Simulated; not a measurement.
What a trial cell of YB2 relaxes into

These are results of an electronic-structure code, DFT PBE, scalar-relativistic, plane waves, PAW, not measurements. Cutoff 420 eV, Γ-centred k mesh, Gaussian smearing, no spin polarisation in the final step.

The start puts YB2 on the fluorite structure type (Fm-3m, No. 225), with Y in place of Ca, B in place of F, at a guessed volume.

```
Y B
1.0
     0.00000    2.62122    2.62122
     2.62122    0.00000    2.62122
     2.62122    2.62122    0.00000
Y B
1 2
Direct
  0.00000 0.00000 0.00000
  0.25000 0.25000 0.25000
  0.75000 0.75000 0.75000
```

Cell and atoms relax at zero pressure; the relaxation can't lower the symmetry of the start. After a coarse first stage the cell is made exact in the group found at 0.06 Å.

Energies over the elements count from the elements' standard structures at the same level, with no empirical corrections.

Task: Describe the relaxed structure.

Result: It keeps Fm-3m (No. 225). The result has the fluorite structure. Conventional cell: a = 5.831 Å. Y has 8 B at 2.53 Å; B is coordinated by 4 Y at 2.53 Å and 6 B at 2.92 Å.

Space group Fm-3m (No. 225). a = 5.831 Å, b = 5.831 Å, c = 5.831 Å, α = 90.00°, β = 90.00°, γ = 90.00°
| atom | site | symmetry | x | y | z |
| --- | --- | --- | --- | --- | --- |
| Y | 4a | m-3m | 0.0000 | 0.0000 | 0.0000 |
| B | 8c | -43m | 0.2500 | 0.7500 | 0.7500 |

Task: What are its volume, energy, density and gap?

Result: The volume per atom is 16.52 Å³. The density is 3.70 g/cm³, the energy over the elements is 1.18 eV/atom and the gap on the 14×14×14 mesh is 0 eV (a metal).

The final run used a 14×14×14 mesh on its 3-atom cell and 0.10 eV smearing. For metals, differences of a few meV/atom aren't resolved. A structure relaxed within its symmetry needn't be a true minimum. The steps took roughly 13 core-seconds in all.

Cost: 3 runs of about 0.22 core-minutes in all, on Intel Xeon 6975P-C (Granite Rapids) (shared hosts).